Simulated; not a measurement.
Method: DFT PBE, scalar-relativistic, plane waves, PAW. Settings: cutoff 420 eV, Γ-centred meshes spaced at most about 0.3 Å⁻¹, and about 0.25 Å⁻¹ or finer for metals (2π included), Gaussian smearing. No spin polarisation in the final relaxations.

These are static total energies at zero pressure.

Two forms of W3C2 were relaxed alike.

1.

Space group P4/mmm (No. 123). a = 3.958 Å, b = 3.958 Å, c = 4.979 Å, α = 90.00°, β = 90.00°, γ = 90.00°
```json
{"atom": "W", "site": "2h", "symmetry": "4mm", "x": "0.5000", "y": "0.5000", "z": "0.2416"}
{"atom": "W", "site": "1b", "symmetry": "4/mmm", "x": "0.0000", "y": "0.0000", "z": "0.5000"}
{"atom": "C", "site": "2e", "symmetry": "mmm.", "x": "0.0000", "y": "0.5000", "z": "0.5000"}
```

2.

Space group P6_3/mmc (No. 194). a = 2.939 Å, b = 2.939 Å, c = 15.561 Å, α = 90.00°, β = 90.00°, γ = 120.00°
```
atom  site  symmetry       x       y       z
   W    4f       3m.  0.3333  0.6667  0.5764
   W    2b      -6m2  0.0000  0.0000  0.2500
   C    4f       3m.  0.3333  0.6667  0.3387
```

Question: Which is lower in energy, and by how much?

Answer: Cell 2 is lower, by 1.29 eV/atom. Cell 1 has space group P4/mmm (No. 123), 15.6 Å³/atom and no gap on its mesh; cell 2 has space group P6_3/mmc (No. 194), 11.6 Å³/atom and no gap. Counting C atoms around W (those within 1.25 times the shortest such distance or 1.15 times the sum of covalent radii, 1.27 where that leaves under three; a slash parts the counts of unlike sites), cell 1 has W 4 and cell 2 has W 3/6. The denser one is the lower, and pressure would at first widen the difference. Even the lower one lies +0.09 eV/atom against the reference forms of the elements (uncorrected), so neither is stable at this level. In cell 1, W on a site of symmetry 4mm is surrounded by 4 C at 2.36 Å, 1 W at 2.41 Å, 1 W at 2.57 Å and 4 W at 3.08 Å; W on a site of symmetry 4/mmm is surrounded by 4 C at 1.98 Å and 8 W at 3.08 Å; C has 2 W at 1.98 Å and 4 W at 2.36 Å. In cell 2, W on a site of symmetry 3m has 3 C at 2.15 Å and 9 W at 2.92–2.94 Å; W on a site of symmetry -6m2 has 6 C at 2.19 Å and 6 W at 2.94 Å; C has 6 W at 2.15–2.19 Å. Both come from invented guesses.

These runs have no spin–orbit coupling, which can matter for W. With atoms moved at random, P6_3/mmc came back. Other cells relaxed within their symmetry can be saddle points; a later kick test found a lower structure for W3C2 P4/mmm.

Timing: of two of the runs behind this (PBE cell relaxation; inputs of 5 to 10 atoms), the shorter took 30 s of wall time and the longer 47 s, on one thread of AMD EPYC 9R45 (Zen 5). Launch command: `dft run input.yaml --threads 1 --pin off --max-ram 2560MiB --backend cpu --events-out ev --progress --plain --runs-dir out`. The hosts were shared, and the program was a development build.
